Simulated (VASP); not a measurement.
Set up this calculation in VASP 6.6.1, as the native input.

```yaml
Task: single point
Functional: PBE
Potentials_or_basis: VASP PAW PBE potentials, release 64 (Sc_sv, Cl)
Cutoff: 520 eV
k_mesh: 8 × 8 × 8
Occupations: fermi-dirac, width 0.05 eV
Spin: no spin polarisation
Further_INCAR_settings: ALGO = Normal; EDIFF = 1e-07; NBANDS = 24
```

The structure of ScCl3 lies in POSCAR:

```
ScCl3
1.0
   -1.8956029600      2.9825689400      3.4772007800
    1.8956029600     -2.9825689400      3.4772007800
    1.8956029600      2.9825689400     -3.4772007800
Sc Cl
1 3
Direct
    0.0000000000      0.5000000000      0.5000000000
    0.5000000000      0.5000000000      0.0000000000
    0.2204504100      0.0000000000      0.2204504100
    0.7795495900      0.0000000000      0.7795495900
```

The cell was built by a generator and needn't be a form met in nature.

These files were run (other wordings do the same):

INCAR

```
ALGO = Normal
EDIFF = 1E-7
ENCUT = 520
GGA = PE
ISIF = 2
ISMEAR = -1
LASPH = True
LCHARG = True
LELF = True
LREAL = False
LVHAR = True
LWAVE = False
NBANDS = 24
NELM = 60
PREC = Accurate
SIGMA = 0.05
```

KPOINTS

```
k-points
0
Gamma
  8 8 8
```

Potentials or basis: VASP PAW PBE potentials, release 64 (Sc_sv, Cl).

Launch:

```bash
$ cat potpaw_PBE.64/Sc_sv/POTCAR potpaw_PBE.64/Cl/POTCAR > POTCAR
$ mpirun -np 1 vasp_std > vasp.out
```

Results of the run:

* Pressure: 32.3 GPa
* Largest force: 0.489 eV/Å
* Band gap on the k mesh: none (metal or under the smearing width)

Caveat: the pressure on the cell as given is tens of GPa.

Wall time 3 min on 1 thread of AMD EPYC 9R45 96-Core Processor (Zen 5), on a shared host, peak memory 0.31 GiB.
